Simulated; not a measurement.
# Band gap by rung: zincblende alloy of CdSe and ZnSe (27 of 32 Cd sites exchanged), 64 atoms

Calculated with an electronic-structure code (PAW, plane waves). The quasirandom cell (share of ZnSe: 0.844) was relaxed with PBEsol at the single k point (¼, ¼, ¼) without its symmetry partners (volume and atoms (shape held); 11 s on NVIDIA GB300): a = 11.405 Å, b = 11.405 Å, c = 11.405 Å, α = 90.00°, β = 90.00°, γ = 90.00°. Gaps are single points on those atoms at Γ of the supercell, for fixed nuclei.

Measured:

- Cd0.17Zn0.83Se: 2.43 eV at 300 K; excitonic gap from free-exciton PL, x = 0.83 (Alloy Disordering Effects on the Thermal Conductivity and Energy Gap Temperature Dependence of Cd1−xZnxSe Ternary Crystals Grown by the Bridgman Method, 2023)

**Question.** Estimate the gaps by PBE, r²SCAN, HSE06, HSE06 with spin–orbit coupling, their order, and how far each misses.

**Answer.** By rung:

| level of theory | gap (eV) | less 2.43 eV measured | wall time, shared host |
| --- | --- | --- | --- |
| PBE | 1.16 | -1.27 | 3.4 s on NVIDIA GB300 |
| r²SCAN | 1.72 | -0.71 | 5.4 s on NVIDIA GB300 |
| HSE06 | 2.29 | -0.14 | 44 s on NVIDIA GB300 |
| HSE06 with spin–orbit coupling | 2.16 | -0.27 | 7.3 min on NVIDIA GB300 |

HSE06: nearest, off by 0.14 eV. HSE06 lacks spin–orbit coupling, which lowers this gap, so it gains from a cancellation.

1 further published value (2.49 eV) is left out: another kind of gap or sample, or no temperature stated.

Only the rung that names it holds spin–orbit coupling. Temperature, zero-point motion and excitons are missing from all rungs, the cell holds one arrangement of the atoms, and its composition can differ a little from the sample's, whose structure and strain the source doesn't always state; a miss isn't the functional's alone.
